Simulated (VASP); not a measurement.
# Mg₃₁O₃₂: screened Coulomb integrals of an active space by constrained RPA

Mg₃₁O₃₂, defect, 63 atoms in the cell. PBE, constrained RPA for the effective Coulomb interaction; PAW potentials Mg_GW, O_GW (PBE set).

Target states: the levels about the Fermi energy that stand apart from the rest (chosen by energy alone, so states of the host may be among them); Empty bands asked for: 260; Cutoff of the response function (eV): 80.

## Input

INCAR.step1:
```
SYSTEM = Mg31O32
  ENCUT = 420
  PREC = Normal
  ISMEAR = 0
  SIGMA = 0.05
  LASPH = .TRUE.
  EDIFF = 1E-5
  GGA = PE
  ISYM = 0
  ISPIN = 2
  MAGMOM = 63*0.05
  LREAL = Auto
  ALGO = Fast
  IBRION = 2
  NSW = 25
  EDIFFG = -0.04
  NELM = 80
  LWAVE = .FALSE.
  LCHARG = .FALSE.
```

INCAR.step2:
```
SYSTEM = Mg31O32
  ENCUT = 420
  PREC = Accurate
  ISMEAR = -1
  SIGMA = 0.05
  LASPH = .TRUE.
  EDIFF = 1E-7
  GGA = PE
  ISYM = 0
  ALGO = Normal
  NELM = 150
  LWAVE = .TRUE.
  LCHARG = .FALSE.
```

INCAR.step3, as INCAR.step2 but for:
```
- NELM = 150
+ NELM = 40
+ NELMIN = 12
+ NBANDS = 387
+ LOPTICS = .TRUE.
```

INCAR.step4:
```
SYSTEM = Mg31O32
  ENCUT = 420
  PREC = Accurate
  ISMEAR = -1
  SIGMA = 0.05
  LASPH = .TRUE.
  GGA = PE
  ISYM = 0
  ALGO = CRPA
  NBANDS = 392
  ENCUTGW = 80
  PRECFOCK = Fast
  LOCALIZED_BASIS = BLOCH
  LWAVE = .FALSE.
  LCHARG = .FALSE.
  NCRPA_BANDS = 124 125 126 127 128
  NTARGET_STATES = 124 125 126 127 128
```

KPOINTS:
```
k-points
0
Gamma
  1 1 1
```

POSCAR.step1:
```
Mg31O32
1.0
    8.3880055708      0.0000000000      0.0000000000
    0.0000000000      8.3880055708      0.0000000000
    0.0000000000      0.0000000000      8.3880055708
Mg O
31 32
Direct
    0.7500000000      0.2500000000      0.0000000000
    0.7500000000      0.0000000000      0.2500000000
    0.0000000000      0.0000000000      0.0000000000
    0.2500000000      0.2500000000      0.0000000000
    0.5000000000      0.5000000000      0.0000000000
    0.7500000000      0.7500000000      0.0000000000
    0.2500000000      0.0000000000      0.2500000000
    0.5000000000      0.2500000000      0.2500000000
    0.7500000000      0.5000000000      0.2500000000
    0.5000000000      0.0000000000      0.5000000000
    0.7500000000      0.2500000000      0.5000000000
    0.7500000000      0.0000000000      0.7500000000
    0.0000000000      0.5000000000      0.0000000000
    0.2500000000      0.7500000000      0.0000000000
    0.0000000000      0.2500000000      0.2500000000
    0.2500000000      0.5000000000      0.2500000000
    0.5000000000      0.7500000000      0.2500000000
    0.0000000000      0.0000000000      0.5000000000
    0.2500000000      0.2500000000      0.5000000000
    0.5000000000      0.5000000000      0.5000000000
    0.7500000000      0.7500000000      0.5000000000
    0.2500000000      0.0000000000      0.7500000000
    0.5000000000      0.2500000000      0.7500000000
    0.7500000000      0.5000000000      0.7500000000
    0.0000000000      0.7500000000      0.2500000000
    0.0000000000      0.5000000000      0.5000000000
    0.2500000000      0.7500000000      0.5000000000
    0.0000000000      0.2500000000      0.7500000000
    0.2500000000      0.5000000000      0.7500000000
    0.5000000000      0.7500000000      0.7500000000
    0.0000000000      0.7500000000      0.7500000000
    0.7500000000      0.2500000000      0.2500000000
    0.0000000000      0.5000000000      0.2500000000
    0.0000000000      0.2500000000      0.5000000000
    0.2500000000      0.2500000000      0.2500000000
    0.5000000000      0.5000000000      0.2500000000
    0.7500000000      0.7500000000      0.2500000000
    0.0000000000      0.0000000000      0.2500000000
    0.5000000000      0.2500000000      0.5000000000
    0.7500000000      0.5000000000      0.5000000000
    0.0000000000      0.7500000000      0.5000000000
    0.7500000000      0.2500000000      0.7500000000
    0.0000000000      0.5000000000      0.7500000000
    0.0000000000      0.2500000000      0.0000000000
    0.2500000000      0.7500000000      0.2500000000
    0.5000000000      0.0000000000      0.2500000000
    0.2500000000      0.5000000000      0.5000000000
    0.5000000000      0.7500000000      0.5000000000
    0.7500000000      0.0000000000      0.5000000000
    0.2500000000      0.2500000000      0.7500000000
    0.5000000000      0.5000000000      0.7500000000
    0.7500000000      0.7500000000      0.7500000000
    0.0000000000      0.0000000000      0.7500000000
    0.5000000000      0.2500000000      0.0000000000
    0.7500000000      0.5000000000      0.0000000000
    0.0000000000      0.7500000000      0.0000000000
    0.2500000000      0.0000000000      0.5000000000
    0.2500000000      0.7500000000      0.7500000000
    0.5000000000      0.0000000000      0.7500000000
    0.2500000000      0.5000000000      0.0000000000
    0.5000000000      0.7500000000      0.0000000000
    0.7500000000      0.0000000000      0.0000000000
    0.2500000000      0.0000000000      0.0000000000
```

Commands (each step's output is kept before the next begins):
```
cat potpaw_PBE.64/Mg_GW/POTCAR potpaw_PBE.64/O_GW/POTCAR > POTCAR
cp INCAR.step1 INCAR
cp POSCAR.step1 POSCAR
mpirun -np 8 vasp_gam > vasp.out
cp CONTCAR POSCAR
rm WAVECAR CHG
cp INCAR.step2 INCAR
mpirun -np 8 vasp_std > vasp.out
cp INCAR.step3 INCAR
mpirun -np 8 vasp_std > vasp.out
cp INCAR.step4 INCAR
mpirun -np 8 vasp_std > vasp.out
```

## Result

- Screened Coulomb integral, mean over all pairs of target states (eV): 1.73
- Bare Coulomb integral, mean over all pairs (eV): 5.56

Target levels:

| Band | Energy (eV) | Occupation |
|---|---|---|
| 124 | 2.94 | 0.99 |
| 125 | 2.94 | 0.99 |
| 126 | 3.12 | 0.68 |
| 127 | 3.12 | 0.68 |
| 128 | 3.12 | 0.68 |

Screened density-density integrals (eV):

| Band | 124 | 125 | 126 | 127 | 128 |
|---|---|---|---|---|---|
| 124 | 2.16 | 1.74 | 1.79 | 1.70 | 1.64 |
| 125 | 1.74 | 2.16 | 1.63 | 1.72 | 1.78 |
| 126 | 1.79 | 1.63 | 1.74 | 1.61 | 1.61 |
| 127 | 1.70 | 1.72 | 1.61 | 1.74 | 1.61 |
| 128 | 1.64 | 1.78 | 1.61 | 1.61 | 1.74 |

Screened exchange integrals (eV):

| Band | 124 | 125 | 126 | 127 | 128 |
|---|---|---|---|---|---|
| 124 | 2.16 | 0.21 | 0.27 | 0.15 | 0.07 |
| 125 | 0.21 | 2.16 | 0.06 | 0.17 | 0.26 |
| 126 | 0.27 | 0.06 | 1.74 | 0.04 | 0.04 |
| 127 | 0.15 | 0.17 | 0.04 | 1.74 | 0.04 |
| 128 | 0.07 | 0.26 | 0.04 | 0.04 | 1.74 |

Bare density-density integrals (eV):

| Band | 124 | 125 | 126 | 127 | 128 |
|---|---|---|---|---|---|
| 124 | 7.31 | 5.59 | 5.80 | 5.48 | 5.23 |
| 125 | 5.59 | 7.31 | 5.21 | 5.53 | 5.78 |
| 126 | 5.80 | 5.21 | 5.41 | 5.14 | 5.14 |
| 127 | 5.48 | 5.53 | 5.14 | 5.41 | 5.14 |
| 128 | 5.23 | 5.78 | 5.14 | 5.14 | 5.41 |

Limits: bands 124 and 125 have equal energies; bands 126, 127 and 128 have equal energies, and equal levels are mixed arbitrarily, so single integrals with them aren't fixed; at Gamma alone the cell of 63 atoms responds, the targets' own transitions included, like a medium with a dielectric constant of 4.9, and the screened values are too low where the host's own constant is smaller; no larger cell was tried.

VASP 6.6.1 took 558 s on 8 cores (Intel Xeon Platinum 8259CL @ 2.50GHz (Skylake/Cascade Lake)), a shared host.
